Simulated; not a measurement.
# NaLuSe2 (NaFeO2 type): other levels of theory at one geometry

One table from this session's results is given with a row withheld; the runs are named, their logs left out.

Method: DFT at several levels, plane waves, PAW.

5 further runs of the same task are left out: 4 that didn't finish, 1 set aside as unsound or not needed.

### The starting structure

The structure is trigonal, space group R-3m (No. 166). The conventional cell has a = 4.069 Å, b = 4.069 Å, c = 21.007 Å, α = 90.00°, β = 90.00°, γ = 120.00°. Around Na (site symmetry -3m) lie 6 Se at 3.03 Å. Around Lu (site symmetry -3m) lie 6 Se at 2.83 Å. Se (site symmetry 3m) is surrounded by 3 Lu at 2.83 Å and 3 Na at 3.03 Å.

Coordinates:

```cif
data_structure
_symmetry_space_group_name_H-M 'P 1'
_symmetry_Int_Tables_number 1
_cell_length_a 7.3858
_cell_length_b 7.3858
_cell_length_c 7.3858
_cell_angle_alpha 31.978
_cell_angle_beta 31.978
_cell_angle_gamma 31.978
_cell_volume 100.40
loop_
_atom_site_label
_atom_site_type_symbol
_atom_site_fract_x
_atom_site_fract_y
_atom_site_fract_z
_atom_site_occupancy
Na1 Na 0.50000 0.50000 0.50000 1
Lu1 Lu 0.00000 0.00000 0.00000 1
Se1 Se 0.25814 0.25814 0.25814 1
Se2 Se 0.74186 0.74186 0.74186 1
```

This cell comes from an earlier session at PBE: 25.100 Å³/atom at 0.02 GPa, on a 10×10×10 mesh, gap on the mesh 1.92 eV.

Levels to run: PBE+SOC; r²SCAN; PBEsol; LDA. Hardware: 2 threads of Arm Neoverse V2, shared host.

Set-up of the first run:

input.yaml reads:

```yaml
crystal:
  lattice:
    - [2.0344601222, 1.1745960992, 7.0022750889]
    - [-2.0344601222, 1.1745960992, 7.0022750889]
    - [0.0, -2.3491921984, 7.0022750889]
  atoms:
    - { symbol: Na, position: [0.5, 0.5, 0.5] }
    - { symbol: Lu, position: [0.0, 0.0, 0.0] }
    - { symbol: Se, position: [0.2581385579, 0.2581385579, 0.2581385579] }
    - { symbol: Se, position: [0.7418614421, 0.7418614421, 0.7418614421] }
basis:
  ecutwfc: 420
  ecutrho_ratio: 4
kpoints:
  mp_grid: { grid: [10, 10, 10] }
hamiltonian:
  xc: pbe
scf:
  occupations: { method: gaussian, width: 0.05 }
output:
  forces: true
  stress: true
  eigenvalues: true
  populations: true
  hubbard: { sites: [{ species: Lu, l: f }] }
  dos: { projected: true, de: 0.02 }
  write_density: true
  write_potential: true
  elf: true
  volumetric_format: npy
magnetization:
  noncollinear: true
  spin_orbit: true
```

Started as:

```console
dft run input.yaml --threads 2 --pin off --max-ram 2662MiB --backend cpu --events-out ev --progress --plain --runs-dir out
```

Among the steps run: PBE+SOC; r²SCAN; PBEsol; LDA.

One table of the session follows, with a row left open; its other results are not shown here.

| level | gap on the mesh (eV) | pressure (GPa) |
| --- | --- | --- |
| PBE | 1.92 | 0.0 |
| LDA | 1.77 | -4.3 |
| PBEsol | 1.83 | -2.3 |
| PBE+SOC | 1.77 | -0.1 |
| r²SCAN | ? | ? |

Q: Estimate the row for r²SCAN from the others.

The run gave: gap on the mesh (eV): 2.34; pressure (GPa): -1.1. In the column «gap on the mesh (eV)» it is the highest.

The pressure runs from -4.3 GPa (LDA) to 0.0 GPa (PBE); a negative pressure means that level wants a smaller cell, a positive one a larger cell. The gap is widest with r²SCAN (2.34 eV) and narrowest with PBE+SOC (1.77 eV). Total energies of different levels have different zeros and can't be compared.

Wall times with 4 atoms in the input: LDA single point, 18 s; PBEsol single point, 18 s; r2SCAN single point, 54 s; PBE single point, 80 s; PBE single point with spin-orbit coupling, 3.8 min. They ran on 2 threads of Arm Neoverse V2. The times give a sense of scale, and aren't a controlled comparison. The machines were shared with other jobs. The program was a development build.
